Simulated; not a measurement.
# ZrOs (CsCl-type structure)

Method: PBE, scalar-relativistic; no spin polarisation; PAW, 420 eV, Γ-centred 10×10×10 mesh, 0.05 eV Gaussian smearing. The datasets are the program's generated set soft_2.

```
CELL_PARAMETERS angstrom
3.28107 0.00000 0.00000
0.00000 3.28107 0.00000
0.00000 0.00000 3.28107
ATOMIC_POSITIONS crystal
Zr 0.00000 0.00000 0.00000
Os 0.50000 0.50000 0.50000
```

The start was a prototype's sites filled with these elements; the Crystallography Open Database holds the compound in this structure.

The run above is the reference. The same cell was run again with other input settings; several of them aren't fit for production, so the rows show the settings' effect and aren't properties of the material.

```tsv
keys changed	outcome	ΔE (meV/atom)	P (GPa)	gap on the mesh (eV)	cell moment (μB)	largest force component (eV/Å)	SCF iterations	rough core-seconds	new warnings
none (reference)	converged	0.0	0.0	metal	–	0.000	–	–	–
hamiltonian.dispersion: "d4"; scf.occupations.width: 0.05 → 0.005; scf.mixing.preconditioner: "local_kerker"	converged	–	-3.9	metal	–	0.000	6	3	–
scf.occupations.width: 0.05 → null; scf.occupations.method: "gaussian" → "tetrahedron"; basis.ecutrho_ratio: 4 → 9	converged	4.8	0.4	metal	–	0.000	6	4	band table not solved further; tetrahedron derivatives may miss energy slope
hamiltonian.hubbard: {"sites": [{"species": "Zr", "l": "d", "u_eff": 8.0}], "double_counting": "fll"}	converged	–	12.4	metal	–	0.000	9	6	filled band counts differ across k points
scf.mixing.algorithm: "msr1"; scf.mixing.beta: 0.9; scf.mixing.ndim: 2	converged	0.0	0.0	metal	–	0.000	7	3	–
basis.ecutrho_ratio: 4 → 12; scf.eigensolver.kind: "davidson"; basis.precision: "f64"	converged	0.0	0.0	metal	–	0.000	6	4	–
```

These changes also left energy (to 0.1 meV/atom), pressure, gap, moment and forces as in the reference: scf.initial_density.chi_scale: 0.3.

ΔE is the energy with the smearing extrapolated to zero. It is left out where the change alters the Hamiltonian or the spin treatment. The varied runs start from atomic densities (corrected by the program's trained start where that serves), with the default search for lower states unless a row changes it.

Q: What happens with these changes: scf.mixing.algorithm: "anderson"; scf.mixing.beta: 0.3; hamiltonian.hubbard: {"sites": [{"species": "Zr", "l": "d", "u_eff": 1.0}], "double_counting": "amf"}; scf.initial_density.chi_scale: 0.1?

A: outcome converged, P (GPa) 0.0, gap on the mesh (eV) metal, largest force component (eV/Å) 0.000, SCF iterations 10, rough core-seconds 7, new warnings filled band counts differ across k points.

Q: What happens with these changes: hamiltonian.xc: "pbe" → "pbesol"; scf.mixing.algorithm: "broyden"; scf.mixing.beta: 0.7; scf.mixing.ndim: 16?

A: outcome converged, P (GPa) -6.8, gap on the mesh (eV) metal, largest force component (eV/Å) 0.000, SCF iterations 6, rough core-seconds 2.9.

Changing scf.initial_density.chi_scale only steers the path to self-consistency, so the energy stays within 0.5 meV/atom.

The pair part of a dispersion correction pulls inward (a three-body part mostly pushes out), and in metals and ionic crystals with large ions it often overbinds.

1 further run (cut off, refused for memory, with changed atoms or starts, or in doubt) is left out.

Of the reference: These numbers lack spin–orbit coupling.

Hardware for the timed runs behind this: 2 threads of Arm Neoverse V1. The hosts were shared, and the program was a development build.
